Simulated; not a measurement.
Structures of NaCr$_{3}$: which is lowest?

Plane-wave DFT with scalar-relativistic PAW potentials, cutoff 420 eV, Γ-centred meshes chosen by cell and gap, Gaussian smearing with energies taken to zero width. Every cell was relaxed (cell and atoms) in a run of its own, within the symmetry of its start. Functional: PBE.

Relaxed structures (starts from databases or built by putting these elements on another compound's sites):
A. Pm-3n, 8 atoms in the computed cell, a = 4.736 Å; sites (symmetry × multiplicity) Na m-3. × 2, Cr -4m.2 × 6; start: built
B. P6_3/mmc, 8 atoms in the computed cell, a = 6.639 Å, c = 3.844 Å; sites (symmetry × multiplicity) Na -6m2 × 2, Cr mm2 × 6; start: built
C. Fm-3m, 4 atoms in the computed cell, a = 5.962 Å; sites (symmetry × multiplicity) Na m-3m × 4, Cr -43m × 8 + m-3m × 4; start: built

**Question.** Rank them by energy. Could pressure change the order?

**Answer.**
| structure | group | E − E(lowest) (meV/atom) | V (Å³/atom) | gap on mesh (eV) |
| --- | --- | --- | --- | --- |
| B | P6_3/mmc | 0.0 | 18.34 | 0.00 |
| C | Fm-3m | 184 | 13.24 | 0.00 |
| A | Pm-3n | 271 | 13.28 | 0.00 |

B is lowest, 184 meV/atom under C. C is denser by 5.10 Å³/atom, so pressure favours it: ΔE/ΔV, with ΔE in eV and 1 eV/Å³ = 160.2 GPa, gives about 6 GPa for equal enthalpy if both cells were rigid, a rough figure since the two compress differently. Other structures may lie lower than all of these, and vibrations aren't counted.

Spin polarisation was left out, and a magnetic state may lie lower.

Timing: 3 timed runs behind this (PBE cell relaxation; inputs of 4 to 8 atoms) took 40 s to 4.8 min of wall time each, on one thread of Arm Neoverse V2 or Intel Xeon at 2.7 GHz. Launch command: `dft run input.yaml --threads 1 --pin off --max-ram 2560MiB --backend cpu --events-out ev --progress --plain --runs-dir out`. The hosts were shared, so the times are rough. The program was a development build.
